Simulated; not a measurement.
The calculation used DFT PBE, scalar-relativistic, plane waves, PAW. All cells share a 420 eV cutoff and Γ-centred k meshes spaced about 0.3 Å⁻¹ or finer (0.25 for metals, 2π included). These runs have no spin polarisation.

Temperature and zero-point effects are left out.

Two forms of Ti2BN were relaxed alike.

1.

Space group I4_1/amd:1 (No. 141). a = 4.376 Å, b = 4.376 Å, c = 8.705 Å, α = 90.00°, β = 90.00°, γ = 90.00°
| atom | site | symmetry | x | y | z |
| --- | --- | --- | --- | --- | --- |
| Ti | 8e | 2mm. | 0.5000 | 0.5000 | 0.2423 |
| B | 4a | -4m2 | 0.0000 | 0.5000 | 0.2500 |
| N | 4b | -4m2 | 0.5000 | 0.5000 | 0.0000 |

2.

Space group Cmcm (No. 63). a = 3.140 Å, b = 17.217 Å, c = 3.015 Å, α = 90.00°, β = 90.00°, γ = 90.00°
```
atom  site  symmetry       x       y       z
  Ti    4c       m2m  0.0000  0.3074  0.2500
  Ti    4c       m2m  0.5000  0.4279  0.7500
   B    4c       m2m  0.0000  0.4728  0.2500
   N    4c       m2m  0.5000  0.3111  0.7500
```

Question: Which form is favoured at zero pressure, and by what margin per atom?

Answer: Cell 2 is lower, by 183 meV/atom. Cell 1 has space group I4_1/amd (No. 141), 10.4 Å³/atom and no gap on its mesh; cell 2 has space group Cmcm (No. 63), 10.2 Å³/atom and no gap. Counting B or N atoms around Ti (for each partner element, those within 1.25 times its shortest distance or 1.15 times the sum of covalent radii, where it is the nearest in units of that sum or under 1.3; a plus sign parts groups by distance over the sum of covalent radii; a slash parts the counts of unlike sites), cell 1 has Ti 6 and cell 2 has Ti 5+1/7. Cell 2 holds B–B chains (shortest 1.77 Å); in cell 1 the shortest B–B distance is 3.09 Å. In cell 1, around Ti lie 3 N at 2.11–2.19 Å and 3 B at 2.19–2.24 Å; B has 6 Ti at 2.19–2.24 Å; N has 6 Ti at 2.11–2.19 Å. In cell 2, around Ti on its first site lie 1 N at 2.04 Å, 4 N at 2.18 Å, 1 B at 2.85 Å and 10 Ti at 2.94–3.02 Å; B has 2 B at 1.77 Å and 6 Ti at 2.31–2.32 Å; around N lie 2 Ti at 2.01–2.04 Å and 4 Ti at 2.18 Å; 1 more site not described. Both come from trial cells of a structure search.

Trial moments fell under 0.15 μB along the way in I4_1/amd and Cmcm; another start might hold them. With atoms moved at random, cell 2 came back. Cell 1 had no clear such test and can be a saddle point.

Wall-clock times, where recorded: PBE cell relaxation (4 runs, 8 atoms), 2 to 10 min each on one thread; PBE phonon run, 15 min on 3 threads. They ran on Intel Xeon at 2.5 GHz (Skylake/Cascade Lake). Launch command of the longest: `dft run input.yaml --threads 3 --pin off --max-ram 7680MiB --backend cpu --events-out ev --progress --plain --runs-dir out`. Each time covers all that its run computed. The hosts were shared with other jobs. The program was a development build.
